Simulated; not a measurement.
Crystal: MnF2.

```
Mn F
1.0
     2.71987   -1.66733    0.00000
     2.71987    1.66733    0.00000
    -0.00268    0.00000    3.83558
Mn F
1 2
Direct
  0.00000 0.00000 0.00000
  0.68790 0.68790 0.28890
  0.31210 0.31210 0.71110
```

The cell comes from a database or a generator and needn't be the stable form of this composition.

Base run:

```yaml
Program: an electronic-structure code
Functional: PBE
Potentials_or_basis: all-electron LAPW, scalar-relativistic
Cutoff: 374 eV (chosen from the basis error)
Basis_error_allowed: 0.002 eV/atom
k_mesh: 7 × 7 × 5
Occupations: gaussian, width 0.05 eV
Spin: collinear spin, random start
Starting_moments: "[-0.55, 0.0, 0.0] μB"
Hubbard_terms: Mn d U = 5 eV
```

Its results: band gap on the k mesh 2.99 eV, indirect (least direct gap 3.27 eV); pressure 9.7 GPa; net moment -5.00 μB per cell; site moments Mn -4.49; F -0.06 μB; largest force 1.376 eV/Å.

Task: The run is repeated on the same cell with these changes: functional from PBE to LDA; moments at the start from [-0.55, 0.0, 0.0] to [-4.36, 0.0, 0.0]. What comes out?

Result: Band gap on the k mesh 2.76 eV, indirect (least direct gap 3.05 eV); pressure -1.2 GPa; net moment -5.00 μB per cell; site moments Mn -4.47; F -0.07 μB; largest force 1.505 eV/Å.

Caveats: the magnetic state may not be the lowest; U is the effective U less J, on atomic orbitals that reach past the spheres; an odd mesh through Γ misses points on the zone boundary, where band edges often lie; a cell with one magnetic atom can't hold antiferromagnetic order, which such compounds often take; forces of over 1 eV/Å show positions far from the minimum, so gaps and moduli don't describe the material at rest.

Wall-clock times with 3 atoms in the input: LDA+U single point, 30 s; PBE+U single point, 33 s. They ran on 4 threads of Intel Xeon at 2.5 GHz (Skylake/Cascade Lake). Launch command: `dft run input.yaml --threads 4 --pin off --max-ram 12288MiB --backend cpu --events-out ev --progress --plain --runs-dir out`. This isn't a like-for-like benchmark. The hosts were shared, and the program was a development build.
